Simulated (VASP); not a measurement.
The system is Ge3P4.

```
Ge P
1.0
    -1.84133    1.87697    8.15832
     1.84133   -1.87697    8.15832
     1.84133    1.87697   -8.15832
Ge P
3 4
Direct
  0.00000 0.50000 0.50000
  0.18769 0.18769 0.00000
  0.81231 0.81231 0.00000
  0.63664 0.63664 0.00000
  0.36336 0.36336 0.00000
  0.56555 0.06555 0.50000
  0.43445 0.93445 0.50000
```

The cell was built by a generator and needn't be a form met in nature.

* Program: VASP 6.6.1
* Task: relaxation of cell and atoms
* Functional: PBE
* Potentials or basis: VASP PAW PBE potentials, release 64 (Ge_d, P)
* Cutoff: 520 eV
* k mesh: 5 × 5 × 5
* Occupations: gaussian, width 0.15 eV
* Spin: no spin polarisation

At the start: pressure 13.1 GPa; volume 16.11 Å³/atom.

How do energy, volume and symmetry change on relaxing?

Over 11 steps the energy falls by 196.5 meV/atom and the volume is 17.22 Å³/atom (+6.9 %); space group Immm (No. 71, to 0.05 Å).

Step by step:
```tsv
step	energy change (eV)	largest force (eV/Å)	pressure (GPa)	volume (Å³)
1	0.0000	1.5067	13.14	112.78
2	-0.9996	0.4779	-2.90	135.56
3	-1.0191	0.5577	-1.66	132.49
4	-1.1331	0.5180	-1.68	130.13
5	-1.3263	0.2005	0.11	122.85
6	-1.3595	0.2368	0.97	119.42
7	-1.3411	0.1289	2.37	117.03
8	-1.3591	0.2153	2.18	118.80
9	-1.3261	0.2117	-1.85	123.34
10	-1.3755	0.0588	0.66	120.46
11	-1.3754	0.0459	-0.17	120.53
```

Final structure:
```xyz
7
Lattice="-2.1053 1.6544 8.6508 2.1053 -1.6544 8.6508 2.1053 1.6544 -8.6508" Properties=species:S:1:pos:R:3 pbc="T T T"
Ge    2.1053    0.0000    0.0000
Ge    2.1053    1.6544   -5.2859
Ge    0.0000    0.0000   13.9367
P     2.1053    1.6544    2.6168
P     0.0000    0.0000    6.0341
P     0.0000    1.6544    1.1620
P     2.1053    0.0000    7.4889
```

Caveat: the k mesh is coarse (spacing up to 0.48 Å⁻¹), so the values aren't converged.

Cost: the PBE cell relaxation behind this (7 atoms in its input) needed 18 min on one MPI rank of Intel Xeon Platinum 8488C (Sapphire Rapids). Launch command: `mpirun -np 1 vasp_std > vasp.out`. The host was shared with other jobs, which can slow a run.
